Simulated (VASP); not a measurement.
# Mn: single point with PBE

The system is Mn.

```xyz
4
Lattice="3.6934 0.0000 0.0000 -1.8467 3.1986 0.0000 0.0000 0.0000 4.3966" Properties=species:S:1:pos:R:3 pbc="T T T"
Mn    0.0000    0.0000    1.0991
Mn    0.0000    0.0000    3.2974
Mn    0.0000    2.1324    3.2974
Mn    1.8467    1.0662    1.0991
```

The cell was built by a generator and needn't be a form met in nature.

```yaml
Program: VASP 6.6.1
Task: single point
Functional: PBE
Potentials_or_basis: VASP PAW PBE potentials, release 64 (Mn_pv)
Cutoff: 520 eV
k_mesh: 9 × 9 × 2
Occupations: gaussian, width 0.1 eV
Spin: no spin polarisation
Dipole_correction: no
Further_INCAR_settings: ALGO = Normal; EDIFF = 1e-06; NBANDS = 34
```

```json
{
 "Pressure": "0.8 GPa",
 "Band gap on the k mesh": "none (metal or under the smearing width)"
}
```

Stress tensor (GPa, compression positive):
```
1.04 0.00 0.00
0.00 1.04 0.00
0.00 0.00 0.28
```

Levels at points of the mesh, in eV from the Fermi level:
```
           k point  band 22  band 23  band 24  band 25  band 26  band 27  band 28  band 29  band 30  band 31
(0.00, 0.00, 0.00)    -1.34    -1.34    -0.87    -0.87    -0.61    -0.61    -0.10    -0.08     0.89     0.89
(0.00, 0.00, 0.50)    -1.33    -1.33    -1.33    -0.51    -0.51    -0.51    -0.51     0.46     0.46     0.61
```

Wall time 20 s on 1 thread of Intel(R) Xeon(R) 6975P-C (Granite Rapids), on a shared host, peak memory 0.17 GiB.

Caveat: the k mesh is coarse (spacing up to 0.71 Å⁻¹), so the values aren't converged; the run has no spin polarisation. Spin polarisation is off, so any magnetic state and its effect on volume and gap are missing.
